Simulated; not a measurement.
The base level is the program, DFT PBE, scalar-relativistic, plane waves, PAW. Cutoff 420 eV, Γ-centred meshes of about 0.25 Å⁻¹ or finer for metals and 0.3 Å⁻¹ for insulators (2π included), Gaussian smearing. No spin polarisation.

Structures of Ti3Te3Mo2, relaxed with PBE:

A.

```
Ti Te Mo
1.0
     3.62677    2.09392    3.32034
    -3.62677    2.09392    3.32034
     0.00000   -4.18784    3.32034
Ti Te Mo
3 3 2
Direct
  0.25074 0.00000 0.74926
  0.74926 0.25074 0.00000
  0.00000 0.74926 0.25074
  0.21528 0.50000 0.78472
  0.78472 0.21528 0.50000
  0.50000 0.78472 0.21528
  0.72641 0.72641 0.72641
  0.27359 0.27359 0.27359
```

B.

```
Ti Te Mo
1.0
     3.50146    0.00000    0.00000
     0.00000    4.51482    0.00000
     0.00000    0.00000    9.33071
Ti Te Mo
3 3 2
Direct
  0.50000 0.00000 0.00000
  0.00000 0.50000 0.50000
  0.00000 0.50000 0.00000
  0.50000 0.50000 0.22978
  0.50000 0.50000 0.77022
  0.50000 0.00000 0.50000
  0.00000 0.00000 0.23924
  0.00000 0.00000 0.76076
```

C.

```
Ti Te Mo
1.0
     7.46860    0.00000    0.00000
    -3.73430    6.46800    0.00000
     0.00000    0.00000    3.45747
Ti Te Mo
3 3 2
Cartesian
  3.2898 0.0000 1.7287
  2.0894 3.6190 1.7287
  -1.6449 2.8490 1.7287
  5.4825 0.0000 0.0000
  0.9931 1.7200 0.0000
  -2.7412 4.7480 0.0000
  0.0000 4.3120 0.0000
  3.7343 2.1560 0.0000
```

With PBE the energies per atom relative to A are: B −36 meV, C −85 meV.

**Question.** What do the differences become with r2SCAN (500 eV) at these PBE geometries?

**Answer.** The order stays C < B < A.

```json
{"cell": "A", "group": "R32", "coarse PBE screen (meV/atom, to 10)": "0", "PBE, fine mesh (meV/atom)": "0", "r2SCAN at the PBE cell (meV/atom)": "0", "r2SCAN pressure (GPa)": "-1.4", "gap PBE (eV)": "0.00", "gap r2SCAN (eV)": "0.00"}
{"cell": "B", "group": "Pmmm", "coarse PBE screen (meV/atom, to 10)": "-40", "PBE, fine mesh (meV/atom)": "-36", "r2SCAN at the PBE cell (meV/atom)": "-35", "r2SCAN pressure (GPa)": "-1.3", "gap PBE (eV)": "0.00", "gap r2SCAN (eV)": "0.00"}
{"cell": "C", "group": "P-62m", "coarse PBE screen (meV/atom, to 10)": "-70", "PBE, fine mesh (meV/atom)": "-85", "r2SCAN at the PBE cell (meV/atom)": "-100", "r2SCAN pressure (GPa)": "-0.9", "gap PBE (eV)": "0.00", "gap r2SCAN (eV)": "0.00"}
```

Energies count from A, gaps are read on the mesh, and pressure is positive in compression.

Spin–orbit coupling, which can matter for Te, is left out. Trial moments fell under 0.15 μB along the way in R32, Pmmm and P-62m; another start might hold them. With atoms moved at random, C came back. A and B had no clear such test and can be saddle points.

Wall times, where recorded: PBE single point (3 runs, 8 atoms), 26 to 81 s each on one thread; r2SCAN single point (3 runs, 8 atoms), 61 s to 2 min each on one thread; PBE cell relaxation (3 runs, 8 atoms), 3.2 to 5.3 min each on one thread; PBE phonon run, 12 min on 3 threads. They ran on Intel Xeon Platinum 8259CL (Skylake/Cascade Lake). Launch command of the longest: `dft run input.yaml --threads 3 --pin off --max-ram 7680MiB --backend cpu --events-out ev --progress --plain --runs-dir out`. This isn't a like-for-like benchmark. The hosts were shared with other jobs. The program was a development build.
